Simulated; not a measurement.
Space group P4/nbm:1 (No. 125). a = 6.551 Å, b = 6.551 Å, c = 5.696 Å, α = 90.00°, β = 90.00°, γ = 90.00°
| atom | site | symmetry | x | y | z |
| --- | --- | --- | --- | --- | --- |
| Zr | 8m | ..m | 0.6522 | 0.8478 | 0.2698 |
| Sb | 2a | 422 | 0.5000 | 0.5000 | 0.0000 |

Equation of state of this Zr₄Sb structure (not necessarily the ground state), with shape and atoms relaxed at each volume where symmetry leaves them free. It has no gap at any of these volumes. These are results of an electronic-structure code, DFT PBE, scalar-relativistic, plane waves, PAW, not measurements.

Plane waves to 420 eV, a k mesh through Γ of 6×6×6 on the computed 10-atom cell and Gaussian smearing (0.10 eV); no spin polarisation.

| V (Å³/atom) | E − E(largest V) (meV/atom) | P (GPa) |
| --- | --- | --- |
| 21.511 | 63.73 | 15.10 |
| 22.244 | 5.32 | 10.59 |
| 22.978 | -33.72 | 6.57 |
| 23.711 | -55.59 | 3.06 |
| 24.444 | -62.44 | 0.00 |
| 25.178 | -56.17 | -2.67 |
| 25.911 | -38.53 | -4.97 |
| 26.889 | 0.00 | -7.57 |

Fit a third-order Birch–Murnaghan equation, E = E0 + (9V0B0/16)·[(x − 1)³B0' + (x − 1)²(6 − 4x)] with x = (V0/V)^(2/3), to E(V).

V0 = 24.45 Å³/atom, B0 = 95 GPa, B0' = 3.5.

Spin-orbit coupling is left out, which matters for the bands of heavy elements.

The cell was found from a structure generator's guess, not taken from experiment.

Of two of the runs behind this (PBE cell relaxation; inputs of 10 atoms), the shorter took 22 s of wall time and the longer 81 s, on one thread of AMD EPYC 9R45 (Zen 5). Launch command: `dft run input.yaml --threads 1 --pin off --max-ram 2560MiB --backend cpu --events-out ev --progress --plain --runs-dir out`. The hosts were shared, so the times are rough. The program was a development build.
